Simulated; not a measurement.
**ReO3-type GdBr3**

Computed with an electronic-structure code (plane waves, PAW, 420 eV cutoff): PBE+U (U_eff = 6 eV on Gd 4f), scalar-relativistic, collinear spin, Γ-centred 4×4×4 mesh, 0.05 eV Gaussian smearing; PAW files: the program's generated set soft_2.

```cif
data_structure
_symmetry_space_group_name_H-M 'Pm-3m'
_symmetry_Int_Tables_number 221
_cell_length_a 5.6616
_cell_length_b 5.6616
_cell_length_c 5.6616
_cell_angle_alpha 90.000
_cell_angle_beta 90.000
_cell_angle_gamma 90.000
_cell_volume 181.47
loop_
_atom_site_label
_atom_site_type_symbol
_atom_site_symmetry_multiplicity
_atom_site_Wyckoff_symbol
_atom_site_fract_x
_atom_site_fract_y
_atom_site_fract_z
_atom_site_occupancy
Gd1 Gd 1 a 0.00000 0.00000 0.00000 1
Br1 Br 3 d 0.50000 0.00000 0.00000 1
```

The start was a prototype's sites filled with these elements. The Crystallography Open Database lists the compound in space group C2/m, so this is a trial structure. The ideal cubic cell shuts out tilts of the octahedra, which such structures often take.

Magnetic state: ferromagnetic, site spin moments Gd 6.99 μB.

The cell above was scaled in volume, its shape and atoms being fixed by the lattice's symmetry. Energies are counted from the cell above.

Cell and atoms are those of this level's equilibrium.

```tsv
V (Å³/atom)	ΔE (meV/atom)	P from the stress (GPa)
42.873	13.63	1.83
43.554	7.04	1.28
44.461	1.73	0.61
45.369	0.00	0.01
46.276	1.49	-0.53
47.183	5.85	-1.01
48.544	17.17	-1.64
49.905	33.41	-2.17
```

Task: Do the energies and the pressures agree? Compare −ΔE/ΔV between neighbouring points (1 meV/Å³ = 0.1602 GPa) with the mean of their pressures.

Result: 
```tsv
interval (Å³/atom)	−ΔE/ΔV (GPa)	mean P (GPa)
42.87 to 43.55	1.5	1.6
43.55 to 44.46	0.9	0.9
44.46 to 45.37	0.3	0.3
45.37 to 46.28	-0.3	-0.3
46.28 to 47.18	-0.8	-0.8
47.18 to 48.54	-1.3	-1.3
48.54 to 49.91	-1.9	-1.9
```
They differ by 0.01 GPa at most.

Task: What do the two routes give for V0, B0 and B0′?

Result: A third-order Birch–Murnaghan fit of the energies: V0 = 45.39 Å³/atom, B0 = 28 GPa, B0′ = 4.5. A polynomial of P in ln V, with B = −dP/d ln V at P = 0: V0 = 45.39 Å³/atom, B0 = 28 GPa, B0′ = 4.5.

B0·V0 = 28.3 GPa × 45.39 Å³ = 8.01 eV/atom sets the scale: near the minimum ΔE ≈ ½ B0 V0 x², with x = V/V0 − 1, and a pressure of 0.28 GPa squeezes the volume by about 1 %. At the ends of the curve: x = −5.5 % predicts 12.3 meV/atom and the run gives 13.6; x = +10.0 % predicts 39.7 meV/atom and the run gives 33.4. The lopsidedness is anharmonic: atoms resist being pushed together more than being pulled apart.

Spin–orbit coupling, which matters for such heavy elements, is left out. The run wasn't fully tested for a lower electronic state. The program warned that the potential is rough where the density is thin (voids or gaps), so long spacings are poorly fixed. Site moments are of spin, integrated over atomic spheres. The moments were started parallel, and the real magnetic order may be another.

Run times: 8 of the runs behind this (inputs of 4 atoms) needed 6.6 to 35 s of wall time each (median 7.5 s), on 2 threads of Arm Neoverse V2. Launch command: `dft run input.yaml --threads 2 --pin off --max-ram 2662MiB --backend cpu --events-out ev --progress --plain --runs-dir out`. The hosts were shared with other jobs. The program was a development build.
